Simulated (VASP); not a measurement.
A run of VASP 6.6.1 is set up as follows.

INCAR

```
SYSTEM = Be2B
PREC = Accurate
ENCUT = 520
EDIFF = 1E-7
ISMEAR = 0
SIGMA = 0.1
LREAL = .FALSE.
LASPH = .TRUE.
NELM = 100
ALGO = Normal
ISIF = 2
LWAVE = .FALSE.
LCHARG = .TRUE.
GGA = PE
LELF = .TRUE.
LVHAR = .TRUE.
NBANDS = 16
```

Contents of KPOINTS:

```
Automatic mesh
0
G
  18 18 4
  0 0 0
```

File POSCAR:

```
Be2B
1.0
    2.2897318086      0.0000000000      0.0000000000
   -1.1448659043      1.9829659141      0.0000000000
    0.0000000000      0.0000000000      9.9719754001
Be B
4 2
Direct
    0.3333333333      0.6666666667      0.9086415766
    0.6666666667      0.3333333333      0.0913584234
    0.0000000000      0.0000000000      0.2770723842
    0.0000000000      0.0000000000      0.7229276158
    0.3333333333      0.6666666667      0.4354932207
    0.6666666667      0.3333333333      0.5645067793
```

Potentials or basis: VASP PAW PBE potentials, release 64 (Be, B).

Launch:

```console
$ cat potpaw_PBE.64/Be/POTCAR potpaw_PBE.64/B/POTCAR > POTCAR
$ mpirun -np 1 vasp_std > vasp.out
```

Estimate the band gap on the k mesh.

none (metal or under the smearing width).

What does it give for the largest force?

0.008 eV/Å.

Predict the pressure.

0.1 GPa.

Forces in eV/Å, atoms in the order of the input:
```
Be   0.000  0.000 -0.001
Be   0.000  0.000  0.001
Be   0.000  0.000 -0.008
Be   0.000  0.000  0.008
B    0.000  0.000  0.003
B    0.000  0.000 -0.003
```

The PBE single point behind this (6 atoms in its input) took 2 min of wall time on one MPI rank of Intel Xeon Platinum 8488C (Sapphire Rapids). The host was shared with other jobs, which can slow a run.
